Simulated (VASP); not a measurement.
# H₂O: harmonic vibrations of a molecule

H₂O, molecule in box, 3 atoms in the cell. PBE, harmonic vibrations; PAW potentials O, H (PBE set).

## Input

INCAR.step1:
```
SYSTEM = H2O
  PREC = Accurate
  ENCUT = 600
  EDIFF = 1E-8
  ISMEAR = 0
  SIGMA = 0.01
  ISYM = 0
  LREAL = .FALSE.
  LASPH = .TRUE.
  NELM = 100
  ALGO = Normal
  LWAVE = .FALSE.
  LCHARG = .FALSE.
  IBRION = 2
  NSW = 60
  ISIF = 2
  EDIFFG = -0.002
  POTIM = 0.5
```

INCAR.step2, as INCAR.step1 but for:
```
- IBRION = 2
- NSW = 60
- ISIF = 2
- EDIFFG = -0.002
- POTIM = 0.5
+ IBRION = 5
+ NFREE = 4
+ POTIM = 0.015
+ NSW = 1
```

KPOINTS:
```
k-points
0
Gamma
  1 1 1
```

POSCAR.step1:
```
H2O
1.0
   10.0000000000      0.0000000000      0.0000000000
    0.0000000000     11.0000000000      0.0000000000
    0.0000000000      0.0000000000     10.0000000000
O H
1 2
Direct
    0.4628400000      0.5292090900      0.4823100000
    0.5397600000      0.5608636400      0.5279000000
    0.4767300000      0.4429545500      0.4789000000
```

Commands (each step's output is kept before the next begins):
```
cat potpaw_PBE.64/O/POTCAR potpaw_PBE.64/H/POTCAR > POTCAR
cp INCAR.step1 INCAR
cp POSCAR.step1 POSCAR
mpirun -np 4 vasp_gam > vasp.out
cp CONTCAR POSCAR
cp INCAR.step2 INCAR
mpirun -np 4 vasp_gam > vasp.out
```

## Result

- Vibrations (cm⁻¹; a negative value is imaginary): 3840, 3730, 1587
- Zero-point energy (eV): 0.568
- Translations and rotations, which should read zero (cm⁻¹): -45, -33, -12, 2, 4, 13
- Vibrational entropy at 298 K (meV/K): 0.000
- Displaced cells: 36
- Ionic steps, all stages: 45
- Electronic steps, all stages: 734

VASP 6.6.1 took 418 s on 4 cores (Intel Xeon 6975P-C (Granite Rapids)), a shared host.
